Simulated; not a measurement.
# La3In (antiAuCu3): zero-pressure volume and bulk modulus with RPBE

One table from this session's results is given with a row withheld; the runs are named, their logs left out.

Program: an electronic-structure code. Level of theory: DFT RPBE, scalar-relativistic, plane waves, PAW. These are calculated values, not measurements.

## The system as given

Symmetry: Pm-3m, No. 221, cubic system. The conventional cell has a = 5.085 Å, b = 5.085 Å, c = 5.085 Å, α = 90.00°, β = 90.00°, γ = 90.00°. La (site symmetry 4/mmm) is surrounded by 8 La at 3.60 Å and 4 In at 3.60 Å. Around In (site symmetry m-3m) lie 12 La at 3.60 Å.

As a file:

```cif
data_structure
_symmetry_space_group_name_H-M 'P 1'
_symmetry_Int_Tables_number 1
_cell_length_a 5.0854
_cell_length_b 5.0854
_cell_length_c 5.0854
_cell_angle_alpha 90.000
_cell_angle_beta 90.000
_cell_angle_gamma 90.000
_cell_volume 131.52
loop_
_atom_site_label
_atom_site_type_symbol
_atom_site_fract_x
_atom_site_fract_y
_atom_site_fract_z
_atom_site_occupancy
La1 La 0.00000 0.50000 0.50000 1
La2 La 0.50000 0.50000 0.00000 1
La3 La 0.50000 0.00000 0.50000 1
In1 In 0.00000 0.00000 0.00000 1
```

An earlier run on this cell at PBE gave -0.32 GPa at 32.879 Å³/atom (6×6×6 mesh), no gap.

The first run:

File input.yaml:

```yaml
crystal:
  lattice:
    - [5.085402317, 0.0, 0.0]
    - [0.0, 5.085402317, 0.0]
    - [0.0, 0.0, 5.085402317]
  atoms:
    - { symbol: La, position: [0.0, 0.5, 0.5] }
    - { symbol: La, position: [0.5, 0.5, 0.0] }
    - { symbol: La, position: [0.5, 0.0, 0.5] }
    - { symbol: In, position: [0.0, 0.0, 0.0] }
basis:
  ecutwfc: 420
  ecutrho_ratio: 4
kpoints:
  mp_grid: { grid: [6, 6, 6] }
hamiltonian:
  xc: rpbe
scf:
  occupations: { method: gaussian, width: 0.05 }
output:
  forces: true
  stress: true
  eigenvalues: true
```

On the command line:

```bash
> dft run input.yaml --threads 4 --pin off --max-ram 6144MiB --backend cpu --events-out ev --progress --plain --runs-dir out
```

Among the steps run: At the given cell; Stepping to 33.138 Å³/atom; Stepping to 33.977 Å³/atom; Volume × 0.98 of the new zero; Volume × 1.02 of the new zero; Volume × 0.96 of the new zero; Volume × 1.04 of the new zero.

One table of the session follows, with a row left open; its other results are not shown here.

It belongs to the step «Energy and pressure against volume». 

| volume (Å³/atom) | energy (meV/atom) | pressure (GPa) |
| --- | --- | --- |
| 32.618 | 5.92 | 1.50 |
| 33.298 | ? | ? |
| 33.977 | 0.00 | -0.01 |
| 34.657 | 1.46 | -0.66 |
| 35.337 | 5.53 | -1.25 |

Q: Estimate the row for volume (Å³/atom) = 33.298 from the others.

Worked estimate for «energy (meV/atom)». A straight line through the neighbours (32.618, 5.92) and (33.977, 0.00) gives 5.92 + (0.00 − 5.92) × (33.298 − 32.618) / (33.977 − 32.618) = 2.96; a parabola fitted to 3 rows on both sides gives 1.49.

**Answer.** energy (meV/atom): 1.39; pressure (GPa): 0.71. In «energy (meV/atom)» the line misses by +1.57 and the parabola by +0.10.

Wall-clock times with 4 atoms in the input, where recorded: PBE single point, 1.4 s; RPBE single point (7 runs), 1.4 to 1.7 s each. They ran on 4 threads of Arm Neoverse V2. Each time covers all that its run computed. The hosts were shared with other jobs. The program was a development build.
